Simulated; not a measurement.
# Equation of state of zinc, dhcp

These are results of an electronic-structure code, DFT, PBE, plane waves (420 eV) with PAW, scalar-relativistic, not measurements.

The cell is scaled uniformly from the relaxed one, with fractional coordinates and shape fixed. Energies are extrapolated to zero smearing, pressures are those at the given smearing. Magnetic state: spin not included.

```
V (Å³/atom)  E − E₀ (meV/atom)  P (GPa)
     13.381               64.4    13.09
     13.989               25.9     7.61
     14.598                5.8     3.35
     15.206                0.0     0.05
     15.814                5.2    -2.48
     16.422               18.9    -4.43
     17.031               39.0    -5.90
```

**Question.** Fit a third-order Birch-Murnaghan equation.

**Answer.** V₀ = 15.19 Å³/atom, B₀ = 72 GPa, B₀′ = 5.5.

Timing: 7 timed runs behind this (PBE equation of state; inputs of 4 atoms) needed 13 to 17 s of wall time each (median 14 s), on one thread (processor not recorded). The program was a development build.
